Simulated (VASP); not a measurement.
Set up this calculation in VASP 6.6.1, as the native input.

| Quantity | Value |
| --- | --- |
| Task | single point |
| Functional | r2SCAN |
| Potentials or basis | VASP PAW PBE potentials, release 64 (Sr_sv, Te) |
| Cutoff | 520 eV |
| k mesh | 3 × 3 × 3 |
| Occupations | gaussian, width 0.01 eV |
| Spin | no spin polarisation |
| Dipole correction | no |
| Further INCAR settings | ALGO = Normal; EDIFF = 1e-06; NBANDS = 15 |

Crystal: SrTe.

```
Sr Te
1.0
     0.00000    3.72483    3.72483
     3.72483    0.00000    3.72483
     3.72483    3.72483    0.00000
Sr Te
1 1
Direct
  0.00000 0.00000 0.00000
  0.25000 0.25000 0.25000
```

The cell was built by a generator and needn't be a form met in nature.

The input as run:

POSCAR

```
SrTe
1.0
    0.0000000000      3.7248317955      3.7248317955
    3.7248317955      0.0000000000      3.7248317955
    3.7248317955      3.7248317955      0.0000000000
Sr Te
1 1
Direct
    0.0000000000      0.0000000000      0.0000000000
    0.2500000000      0.2500000000      0.2500000000
```

INCAR.step1

```
SYSTEM = SrTe
PREC = Accurate
ENCUT = 520
ISMEAR = 0
SIGMA = 0.01
LREAL = .False.
LASPH = .True.
NELM = 100
NBANDS = 15
GGA = PE
ALGO = Normal
EDIFF = 1E-4
LWAVE = .True.
LCHARG = .False.
```

INCAR.step2

```
SYSTEM = SrTe
PREC = Accurate
ENCUT = 520
EDIFF = 1E-6
ISMEAR = 0
SIGMA = 0.01
LREAL = .False.
LASPH = .True.
NELM = 100
ALGO = Normal
ISIF = 2
LWAVE = .False.
LCHARG = .False.
METAGGA = R2SCAN
LMIXTAU = .True.
NBANDS = 15
ISTART = 1
```

KPOINTS

```
regular mesh
0
Gamma
  3 3 3
  0 0 0
```

Potentials or basis: VASP PAW PBE potentials, release 64 (Sr_sv, Te).

Command:

```sh
$ cat potpaw_PBE.64/Sr_sv/POTCAR potpaw_PBE.64/Te/POTCAR > POTCAR
$ cp INCAR.step1 INCAR
$ mpirun -np 1 vasp_std > vasp.out
$ cp INCAR.step2 INCAR
$ mpirun -np 1 vasp_std > vasp.out
```

Results of the run:

```yaml
Pressure: 0.1 GPa
Band_gap_on_the_k_mesh: 3.23 eV, indirect (least direct gap 3.36 eV)
```

Caveat: the k mesh is coarse (spacing up to 0.49 Å⁻¹), so the values aren't converged; the PAW data sets were made with another functional, which shifts forces and pressure a little; spin-orbit coupling is left out, which moves the levels of the heavy elements; an odd mesh through Γ misses points on the zone boundary, where band edges often lie.

Wall time 28 s on 1 thread of Intel(R) Xeon(R) Platinum 8488C (Sapphire Rapids), with other jobs on the host, peak memory 0.25 GiB.
